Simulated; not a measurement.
## LaH3 under compression: one row to predict

It was reached by relaxing an invented guess, and it needn't be the stable form of this composition.

Level of theory: DFT PBE, scalar-relativistic, plane waves, PAW. Cutoff 420 eV, Γ-centred 12×12×12 mesh (4-atom cell), Gaussian smearing of 0.10 eV, no spin polarisation.

```
La H
1.0
     0.00000    2.78471    2.78471
     2.78471    0.00000    2.78471
     2.78471    2.78471    0.00000
La H
1 3
Direct
  0.00000 0.00000 0.00000
  0.25000 0.25000 0.25000
  0.50000 0.50000 0.50000
  0.75000 0.75000 0.75000
```

The cell was set to several volumes, with shape and atoms relaxed at each where symmetry leaves them free. Pressure is positive in compression, and energies count from the lowest row. No row has a gap on its mesh.

| row | V (Å³/atom) | P (GPa) | ΔE (meV/atom) |
| --- | --- | --- | --- |
| 1 | 9.502 | 12.76 | 46.6 |
| 2 | 9.825 | ? | ? |
| 3 | 10.149 | 5.45 | 10.5 |
| 4 | 10.473 | 2.51 | 2.5 |
| 5 | 10.797 | -0.02 | 0.0 |
| 6 | 11.121 | -2.21 | 2.3 |
| 7 | 11.445 | -4.11 | 8.8 |
| 8 | 11.877 | -6.26 | 22.8 |

**Question.** Find B = −V·ΔP/ΔV from rows 4 and 6 and from rows 1 and 3, and from the two its slope B′ and its value B0 at zero pressure.

**Answer.** Rows 4 and 6 give −(10.473 + 11.121)/2 × (-2.21 − (2.51))/(11.121 − 10.473) = 78.6 GPa at a mean pressure of 0.15 GPa. Rows 1 and 3 give −(9.502 + 10.149)/2 × (5.45 − (12.76))/(10.149 − 9.502) = 111.0 GPa at a mean pressure of 9.11 GPa. So B′ = (111.0 − 78.6)/(9.11 − (0.15)) = 3.62 and B0 = 78.6 − 3.62 × (0.15) = 78.1 GPa. A third-order Birch–Murnaghan fit to all the energies gives B0 = 78.6 GPa and B′ = 3.8.

**Question.** Estimate the pressure and energy of row 2.

**Answer.** From row 5, V0 = 10.797 × (1 + (-0.02)/78.1) = 10.794 Å³/atom. Murnaghan's form P = (B0/B′)·[(V0/V)^B′ − 1] gives (78.1/3.62) × [(10.794/9.825)^3.62 − 1] = 8.75 GPa; the computed pressure is 8.84 GPa, so the estimate is off by -0.09 GPa. The work of compression from row 3, with the mean of the two pressures, gives ΔE = 10.5 + (8.75 + 5.45)/2 × (10.149 − 9.825)/160.2 × 1000 = 24.9 meV/atom (1 eV/Å³ = 160.2 GPa); the computed value is 24.8 meV/atom.

The zero gap may come from the functional, which often closes small gaps. All volumes keep the k mesh of the relaxed cell. A later test with randomly moved atoms came back to the same energy, though modes that don't fit the test's cell weren't probed.

Cost: 9 of the runs behind this (inputs of 4 atoms; 1 unconverged or failed) lasted 1.1 to 18 s of wall time each (median 1.4 s), on one thread of Intel Xeon 6975P-C (Granite Rapids). Among them: PBE single point (7 runs), 1.1 to 1.6 s each; PBE cell relaxation, 2.5 s. Launch command: `dft run input.yaml --threads 1 --pin off --max-ram 2560MiB --backend cpu --events-out ev --progress --plain --runs-dir out`. The times give a sense of scale, and aren't a controlled comparison. The hosts were shared with other jobs. The program was a development build.
